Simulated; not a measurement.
input.yaml

```yaml
crystal:
  lattice:
    - [2.7428929278, 0.0, 0.0]
    - [-1.3714464639, 2.3754149554, 0.0]
    - [0.0, 0.0, 4.4183311592]
  atoms:
    - { symbol: Rh, position: [0.3333333333, 0.6666666667, 0.25] }
    - { symbol: Rh, position: [0.6666666667, 0.3333333333, 0.75] }
hamiltonian:
  xc: rpbe
  pseudopotentials:
    kind: paw
    paw:
      Rh: "pseudopotentials/Rh.paw"
basis:
  ecutwfc: 420
  fft_grid_basis: typed
kpoints:
  mp_grid: { grid: [22, 22, 12], shift: [0, 0, 0] }
magnetization:
  spin_polarized: false
scf:
  occupations: { method: fermi_dirac, width: 0.1 }
```

Output

```
Engine: dft, x86_64-unknown-linux-gnu
Pseudopotentials: kind: paw
Pseudopotential: Rh, paw, valence charge 17, recommended cutoff 420 eV (normal) 
Functional definition: RPBE
  parameter kappa = 0.804
  parameter beta = 0.06672455060314922
  exchange = rpbe_x(kappa = kappa, mu = beta*pi^2/3)
  correlation = pbe_c(beta = beta)
Crystal: 2 atoms, lattice volume = 28.788 Å³
Basis set: ecut = 420 eV, 573 PW (Γ)
Bands: 21, of which v1, the nominal top of the filled ones, is band 17 counted from 1 (16 counted from 0)
Symmetry: 24 space group operations
Space group: P63/mmc (ITA 194), of the structure as read, at distance tolerance 3.1e-5 Å
k-points: 364 of 5808
Non-local potential: Rh, projectors of the file, l = 0: 3, l = 1: 2, l = 2: 2, l = 3: 1
PAW form: soft (Blöchl's): semilocal exchange-correlation on the pseudo side does not see the compensation charge
PAW frozen core: Rh, regenerated for the run's functional, and the local potential with it (the file was generated under x = pbe(κ = 0.804, μ = 0.2195149727645171), c = pbe(β = 0.06672455060314922))
PAW one-centre angular grid: Rh, 590 points (default); XC on 64 Gauss nodes
Initial density: superposition of atomic densities (neutral atoms: chi_scale 0, normalization atom), corrected by the library's trained network
Initial wavefunctions: pseudopotential atomic-orbital guess
Functional: x = rpbe, c = pbe(β = 0.06672455060314922)
SCF iter   1: F=—  HF=-12820.728865 eV  |F-HF|=—  |Δ(HF+E_count)|=         —  Δρ=7.59e-3  dr2=5.31e-3  ethr=1.77e-3  ⟨swp⟩=4.7  Hψ=29367  notcnv=0
SCF iter   2: F=—  HF=-12820.730520 eV  |F-HF|=—  |Δ(HF+E_count)|=   1.65e-3  Δρ=4.11e-3  dr2=1.33e-3  ethr=1.56e-5  ⟨swp⟩=2.0  Hψ=13510  notcnv=0
SCF iter   3: F=—  HF=-12820.731248 eV  |F-HF|=—  |Δ(HF+E_count)|=   7.28e-4  Δρ=5.11e-4  dr2=5.28e-5  ethr=3.92e-6  ⟨swp⟩=2.1  Hψ=10401  notcnv=0
SCF iter   4: F=—  HF=-12820.731252 eV  |F-HF|=—  |Δ(HF+E_count)|=   3.74e-6  Δρ=9.35e-5  dr2=3.54e-7  ethr=1.55e-7  ⟨swp⟩=2.0  Hψ=10834  notcnv=0
iter 5 did not close the SCF: its close was put off for the readings that it lacked (scf_convergence_deferred on its scf_iter line)
SCF iter   5: F=-12820.731251 eV  HF=-12820.731251 eV  |F-HF|=5.42e-8  |Δ(HF+E_count)|=   7.94e-7  Δρ=2.25e-5  dr2=8.04e-8  ethr=1.04e-9  ⟨swp⟩=2.0  Hψ=13457  notcnv=0
SCF iter   6: F=-12820.731251 eV  HF=-12820.731251 eV  |F-HF|=6.12e-9  |Δ(HF+E_count)|=   2.05e-8  Δρ=6.25e-6  dr2=9.62e-9  ethr=2.36e-10  ⟨swp⟩=1.0  Hψ=21840  notcnv=0
SCF 1 converged in 6 iterations: F = -12820.731251 eV  dr2 = 9.62e-9
SCF converged after 6 iterations
Free energy (F): -12820.731251 eV
Harris-Foulkes:  -12820.731251 eV  (|F-HF|=6.12e-9)
Internal energy: -12820.612584 eV  (E = F + TS)
E sigma→0 (E₀):  -12820.671917 eV
Entropy (-TS):   -0.118667 eV (-59.333 meV/atom)
Fermi energy:    21.277710 eV
--- Per-component energies (eV) ---
  E_band       = -204.657104
  E_kinetic    = 1144.548123
  E_local      = -3239.794217  (includes V_loc(G=0)·N_el)
  E_nonlocal   = 707.715674
  E_hartree    = 1139.805865
  E_xc         = -443.363950
  E_vxc        = -555.826554  (∫ρ·V_xc dr)
  E_paw        = -7188.494842  (= ΣΔE_a)
  E_vpaw       = -540.920054  (= ΣTr[D̂ρ^β])
  E_aug_tail   = 0.001806  (compensation charges beyond the density's cutoff)
  E_ewald      = -4940.822821
  E_core_change = -0.208222  (= ΣΔE_core)
  E_smearing   = -0.118667  (= −TS)
  E_closure    = 0.000000  (closes the sum)
  Σ components = -12820.731251   (vs F -12820.731251, Δ=0.00e0)
```

Launched by

```sh
dft run input.yaml --threads 2 --pin off --max-ram 5120MiB --backend cpu --events-out ev --progress --plain --runs-dir out
```

On 2 threads of Intel(R) Xeon(R) Platinum 8488C (Sapphire Rapids) (shared host) this took about 2.5 s of wall time and 4.8 s of CPU time.
